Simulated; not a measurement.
All numbers below come from DFT PBE, scalar-relativistic, plane waves, PAW. All cells share a 420 eV cutoff and Γ-centred k meshes spaced at most about 0.3 Å⁻¹ (about 0.25 or finer for metals, 2π included). No spin polarisation.

Each guess is relaxed in cell and atoms at zero pressure, on a coarse mesh first where it starts far from rest and then on a converged one. The steps can't lower the symmetry of the start, but it can rise. Energies are static (0 K, no zero-point motion).

Two unrelaxed guesses for Be3Cd2S:

A.

```xyz
6
Lattice="2.5915 1.4962 3.9651 -2.5915 1.4962 3.9651 0.0000 -2.9924 3.9651" Properties=species:S:1:pos:R:3 pbc="T T T"
Be   -1.2958    0.7481    1.9826
Be    1.2958    0.7481    1.9826
Be    0.0000   -1.4962    1.9826
Cd    0.0000    0.0000    7.4611
Cd    0.0000    0.0000    4.4342
S     0.0000    0.0000    0.0000
```

B.

```xyz
6
Lattice="5.0675 0.0000 0.0000 0.0000 5.0675 0.0000 0.0000 0.0000 3.7432" Properties=species:S:1:pos:R:3 pbc="T T T"
Be    0.0000    2.5338    1.8716
Be    2.5338    0.0000    1.8716
Be    0.0000    0.0000    1.8716
Cd    2.5338    2.5338    1.8716
Cd    0.0000    0.0000    0.0000
S     2.5338    2.5338    0.0000
```

Problem. Do they relax into the same structure? If not, which is lower?

Solution. No. A ends lower, by 0.36 eV/atom. A: R-3m at 15.4 Å³/atom → R-3m at 14.5 Å³/atom; B: P4/mmm at 16.0 Å³/atom → P4/mmm at 18.1 Å³/atom. Counting Be or Cd atoms around S (for each partner element, those within 1.25 times its shortest distance or 1.15 times the sum of covalent radii, where it is the nearest in units of that sum or under 1.3; a plus sign parts groups by distance over the sum of covalent radii), the end of A has S 12+2 and the end of B has S 2+4. End of A. Conventional cell: a = 5.383 Å, c = 10.414 Å. Around Be lie 2 S at 2.33 Å, 2 Cd at 2.62 Å, 4 Be at 2.69 Å and 4 Cd at 3.02 Å; Cd is surrounded by 3 Be at 2.62 Å, 1 Cd at 2.73 Å, 6 Be at 3.02 Å, 3 S at 3.13 Å and 3 Cd at 3.19 Å; S is surrounded by 6 Be at 2.33 Å, 6 Cd at 3.13 Å and 2 Cd at 3.84 Å. End of B. Conventional cell: a = 4.507 Å, c = 5.344 Å. Be on a site of symmetry mmm has 2 Be at 2.25 Å and 2 Cd at 2.25 Å; around Cd on its first site lie 4 Be at 2.25 Å and 2 S at 2.67 Å; S is surrounded by 2 Cd at 2.67 Å and 4 Cd at 3.19 Å; 2 more sites not described.

Ends held by symmetry can be saddle points. Neither end is the lowest form computed: that has space group P-6m2 (No. 187) and lies 170 meV/atom below the better end. Even the lowest of the cells shown lies +0.36 eV/atom against the elements. Some candidate types were left out of the draw beforehand, so a known form may be missing.
